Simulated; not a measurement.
## From formation energies to a reaction energy: Ga3SbAs2

Theory: DFT PBE, scalar-relativistic, plane waves, PAW. Settings: cutoff 420 eV, Γ-centred meshes spaced at most about 0.3 Å⁻¹, and about 0.25 Å⁻¹ or finer for metals (2π included), Gaussian smearing. No spin polarisation.

Energies over the elements count from the elements' standard structures at the same level, with no fitted energy shifts.

These are static total energies at zero pressure. Spin–orbit coupling, which can matter for Sb, is left out. The reference form of As is held partly by dispersion forces, which this level lacks.

A trial structure of Ga3SbAs2 (reached from: Sb and As ordered on zinc blende sites; relaxed: space group P3m1 (No. 156), a = 4.178 Å, c = 10.239 Å) has a formation energy of -0.260 eV/atom. At its composition the lowest mixture among the elements and 8 reference phases computed alike (others may be missing) consists of these:

```csv
phase,source,ΔE_f (eV/atom)
GaAs (F-43m),COD,-0.352
GaSb (F-43m),COD,-0.166
```

Task: Write the balanced decomposition and find its energy per atom, per formula unit and per mole of formula units.

Result: Balancing Ga, Sb and As gives Ga3SbAs2 → 2 GaAs + GaSb. The left side holds 6 atoms, and the products take 4/6 (GaAs) and 2/6 (GaSb) of them. The mixture therefore lies at 4/6 × (-0.352) + 2/6 × (-0.166) = -0.290 eV/atom. The reaction energy is -0.290 − (-0.260) = -0.030 eV/atom. Times 6 atoms that is -0.180 eV per Ga3SbAs2, and times 96.485 it is -17 kJ per mole of Ga3SbAs2. Decomposition is downhill, so the trial structure is unstable against this mixture.
